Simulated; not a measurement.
# Zn2SeS: the cost of one run

Program: an electronic-structure code. Level of theory: DFT PBE, scalar-relativistic, plane waves, PAW. These are calculated values, not measurements.

### 1 The system as given

Symmetry: P3m1, No. 156, trigonal system. The conventional cell has a = 3.950 Å, b = 3.950 Å, c = 12.933 Å, α = 90.00°, β = 90.00°, γ = 120.00°. Zn (site symmetry 3m) has 1 S at 2.35 Å and 3 Se at 2.45 Å in its first shell of neighbours. Zn (site symmetry 3m) has 3 S at 2.39 Å and 1 Se at 2.48 Å in its first shell of neighbours. Zn (site symmetry 3m) has 4 S at 2.37 to 2.40 Å in its first shell of neighbours. Zn (site symmetry 3m) is surrounded by 4 Se at 2.45 to 2.48 Å. Se (site symmetry 3m) has 4 Zn at 2.45 to 2.48 Å in its first shell of neighbours. S (site symmetry 3m) is surrounded by 4 Zn at 2.35 to 2.40 Å. S (site symmetry 3m) is surrounded by 4 Zn at 2.37 to 2.39 Å.

Coordinates:

```
CELL_PARAMETERS angstrom
3.94951 0.00000 0.00000
-1.97475 3.42037 0.00000
0.00000 0.00000 12.93264
ATOMIC_POSITIONS crystal
Zn 0.00000 0.00000 0.01080
Zn 0.00000 0.00000 0.48956
Zn 0.33333 0.66667 0.25002
Zn 0.66667 0.33333 0.75027
Se 0.00000 0.00000 0.68146
Se 0.66667 0.33333 0.94182
S 0.00000 0.00000 0.19287
S 0.33333 0.66667 0.43320
```

The start is the relaxed end of an invented cell (made as: elements ordered on the sites of the ZnS type, S/Se on S (P3m1, No. 156)), taken up again for a closer look.

### 2 The guess as it stands, on a coarse mesh

input.yaml reads:

```yaml
crystal:
  lattice:
    - [3.9495059, 0.0, 0.0]
    - [-1.9747529, 3.4203724, 0.0]
    - [0.0, 0.0, 12.9326383]
  atoms:
    - { symbol: Zn, position: [0.0, 0.0, 0.010796] }
    - { symbol: Zn, position: [0.0, 0.0, 0.489563] }
    - { symbol: Zn, position: [0.3333333, 0.6666667, 0.250019] }
    - { symbol: Zn, position: [0.6666667, 0.3333333, 0.750268] }
    - { symbol: Se, position: [0.0, 0.0, 0.681456] }
    - { symbol: Se, position: [0.6666667, 0.3333333, 0.941824] }
    - { symbol: S, position: [0.0, 0.0, 0.192874] }
    - { symbol: S, position: [0.3333333, 0.6666667, 0.4332] }
basis:
  ecutwfc: 420
kpoints:
  mp_grid: { grid: [6, 6, 2] }
hamiltonian:
  xc: pbe
scf:
  occupations: { method: gaussian, width: 0.1 }
  lower_state_search: "off"
output:
  forces: true
  stress: true
  eigenvalues: true
```

Launch:

```bash
dft run input.yaml --threads 4 --pin off --max-ram 8192MiB --backend cpu --events-out ev --progress --plain --runs-dir out
```

What time and memory should one allow on 4 threads of AMD EPYC 7R43 (Zen 3), shared host?

About 6.2 s, with a peak of 0.61 GiB.
